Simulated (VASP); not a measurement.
# CaO: phonons at the zone centre

CaO, Fm-3m (no. 225), 2 atoms in the cell. PBEsol, zone-centre phonons; PAW potentials Ca_sv, O (PBE set).

Geometry: relaxed with this functional.

## Input

INCAR:
```
PREC = Accurate
ENCUT = 720
EDIFF = 1E-7
ISMEAR = 0
SIGMA = 0.02
LREAL = F
LASPH = T
ALGO = Normal
NELM = 120
LWAVE = F
LCHARG = F
GGA = PS
IBRION = 6
NFREE = 2
POTIM = 0.015
NSW = 1
ISIF = 2
KPAR = 2
```

KPOINTS:
```
Automatic mesh
0
Gamma
  10 10 10
  0 0 0
```

POSCAR:
```
CaO
1.0
    0.0000000000      2.3875753160      2.3875753160
    2.3875753160      0.0000000000      2.3875753160
    2.3875753160      2.3875753160      0.0000000000
Ca O
1 1
Direct
    0.0000000000      0.0000000000      0.0000000000
    0.5000000000      0.5000000000      0.5000000000
```

Commands:
```
cat potpaw_PBE.64/Ca_sv/POTCAR potpaw_PBE.64/O/POTCAR > POTCAR
mpirun -np 2 vasp_std > vasp.out
```

## Result

- Highest optical mode (cm⁻¹): 275
- Lowest optical mode (cm⁻¹, negative if imaginary): 275

Optical modes at the zone centre:

| cm⁻¹ |
|---|
| 274.6 |
| 274.6 |
| 274.6 |

Limits: the long-range field of polar modes isn't in these frequencies, so the longitudinal modes come out as transverse ones; the cell was relaxed beforehand at a higher cutoff and on a dense mesh; whether these settings would do for relaxing it wasn't tried.

VASP 6.6.1 took 35 s on 2 cores (Intel Xeon 6975P-C (Granite Rapids)), a shared host.
